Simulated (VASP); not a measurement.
# Rh: screened Coulomb integrals in the open shell of a free atom (constrained RPA), by potentials

Rh, atom in box, 1 atom in the cell.

| Potentials | Screened Coulomb integral, mean over all pairs of the shell (eV) | Time (s) |
|---|---|---|
| Rh_GW | 9.36 | 212 |
| Rh_sv_GW | 9.16 | 205 |

Limits: the atom sits in a small periodic box, whose images bear on all the integrals, and no larger one was tried.

## Input of the first row

INCAR.step1:
```
ALGO = Normal
EDIFF = 1E-7
ENCUT = 420
GGA = PE
ISMEAR = -1
LASPH = True
LCHARG = False
LWAVE = True
NELM = 150
PREC = Accurate
SIGMA = 0.1
```

INCAR.step2, as INCAR.step1 but for:
```
- ALGO = Normal
- NELM = 150
+ ALGO = Exact
+ LOPTICS = True
+ NBANDS = 154
+ NELM = 1
```

INCAR.step3:
```
ALGO = CRPA
ENCUT = 420
ENCUTGW = 100
GGA = PE
ISMEAR = -1
LASPH = True
LCHARG = False
LOCALIZED_BASIS = BLOCH
LWAVE = False
NBANDS = 156
NCRPA_BANDS = 1 2 3 4 5
NTARGET_STATES = 1 2 3 4 5
PREC = Accurate
PRECFOCK = Fast
SIGMA = 0.1
```

INCAR.step4, as INCAR.step3 but for:
```
- NCRPA_BANDS = 1 2 3 4 5
```

KPOINTS:
```
k-points
0
Gamma
  1 1 1
```

POSCAR:
```
Rh
1.0
    7.5000000000      0.0000000000      0.0000000000
    0.0000000000      7.5000000000      0.0000000000
    0.0000000000      0.0000000000      7.5000000000
Rh
1
Direct
    0.5000000000      0.5000000000      0.5000000000
```

Commands (each step's output is kept before the next begins):
```
cat potpaw_PBE.64/Rh_GW/POTCAR > POTCAR
cp INCAR.step1 INCAR
mpirun -np 4 vasp_std > vasp.out
cp INCAR.step2 INCAR
mpirun -np 4 vasp_std > vasp.out
cp INCAR.step3 INCAR
mpirun -np 4 vasp_std > vasp.out
rm WFULL*.tmp
cp INCAR.step4 INCAR
mpirun -np 4 vasp_std > vasp.out
```

Changes of the last row against the first:
```
(step 2)
- NBANDS = 154
+ NBANDS = 158
(step 3)
- NBANDS = 156
- NCRPA_BANDS = 1 2 3 4 5
- NTARGET_STATES = 1 2 3 4 5
+ NBANDS = 160
+ NCRPA_BANDS = 5 6 7 8 9
+ NTARGET_STATES = 5 6 7 8 9
(step 4)
- NBANDS = 156
- NTARGET_STATES = 1 2 3 4 5
+ NBANDS = 160
+ NTARGET_STATES = 5 6 7 8 9
- cat potpaw_PBE.64/Rh_GW/POTCAR > POTCAR
+ cat potpaw_PBE.64/Rh_sv_GW/POTCAR > POTCAR
```

VASP 6.6.1 took 212 s on 4 cores (Intel Xeon 6975P-C (Granite Rapids)), a shared host.
